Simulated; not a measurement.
Computed with DFT PBE, scalar-relativistic, plane waves, PAW. Settings: cutoff 420 eV, Γ-centred meshes spaced at most about 0.3 Å⁻¹, and about 0.25 Å⁻¹ or finer for metals (2π included), Gaussian smearing. Spin is collinear in cells that carry moments; the others ran without spin or lost their moments.

Each guess is relaxed in cell and atoms at zero pressure, on a coarse mesh first where it starts far from rest and then on a converged one. The steps can't lower the symmetry of the start, but it can rise. Energies are static (0 K, no zero-point motion).

Two unrelaxed guesses for HfTi2Si2:

A.

```yaml
crystal:
  lattice:
    - [3.57383, 0.00000, 0.00000]
    - [0.00000, 3.57383, 0.00000]
    - [0.00000, 0.00000, 6.70518]
  atoms:
    - { symbol: Hf, position: [0.00000, 0.00000, 0.00000] }
    - { symbol: Ti, position: [0.00000, 0.00000, 0.30634] }
    - { symbol: Ti, position: [0.00000, 0.00000, 0.69366] }
    - { symbol: Si, position: [0.50000, 0.50000, 0.00000] }
    - { symbol: Si, position: [0.50000, 0.50000, 0.50000] }
```

B.

```yaml
crystal:
  lattice:
    - [3.72837, 0.00000, 0.00000]
    - [-1.86419, 3.22887, 0.00000]
    - [0.00000, 0.00000, 7.92745]
  atoms:
    - { symbol: Hf, position: [0.66667, 0.33333, 0.50000] }
    - { symbol: Ti, position: [0.33333, 0.66667, 0.50000] }
    - { symbol: Ti, position: [0.00000, 0.00000, 0.00000] }
    - { symbol: Si, position: [0.66667, 0.33333, 0.78927] }
    - { symbol: Si, position: [0.66667, 0.33333, 0.21073] }
```

Question: Which guess leads to the lower structure, and by how much?

Answer: A ends lower, by 0.81 eV/atom. A: P4/mmm at 17.1 Å³/atom → P4/mmm at 19.5 Å³/atom; B: P-6m2 at 19.1 Å³/atom → P-6m2 at 24.2 Å³/atom. Counting Si atoms around Hf and Ti (those within 1.25 times the shortest such distance or 1.15 times the sum of covalent radii, 1.27 where that leaves under three; the shortest distance is added where it exceeds 1.18 times the sum of covalent radii; a slash parts the counts of unlike sites), the end of A has Hf 4, Ti 4 and the end of B has Hf 2, Ti 6/6 from 3.6 Å. The end of B holds Si–Si pairs (shortest 2.20 Å); in the end of A the shortest Si–Si distance is 3.56 Å. End of A. Conventional cell: a = 3.559 Å, c = 7.692 Å. Around Hf lie 4 Si at 2.52 Å and 2 Ti at 2.66 Å; Ti has 1 Ti at 2.37 Å, 1 Hf at 2.66 Å and 4 Si at 2.78 Å; around Si on its first site lie 4 Hf at 2.52 Å; 1 more site not described. End of B. Conventional cell: a = 4.411 Å, c = 7.191 Å. Hf is surrounded by 2 Si at 2.50 Å and 3 Ti at 2.55 Å; around Ti on its first site lie 3 Hf at 2.55 Å; around Si lie 1 Si at 2.20 Å, 1 Hf at 2.50 Å and 3 Ti at 2.77 Å; 1 more site not described.

Ends held by symmetry can be saddle points. Neither end is the lowest form computed: that has space group P-3m1 (No. 164) and lies 0.63 eV/atom below the better end. Even the lowest of the cells shown lies +0.23 eV/atom against the elements. These runs have no spin–orbit coupling, which can matter for Hf. The magnetic state reached may not be the lowest. Some types were kept out of the candidates beforehand, so the set may lack a known form.
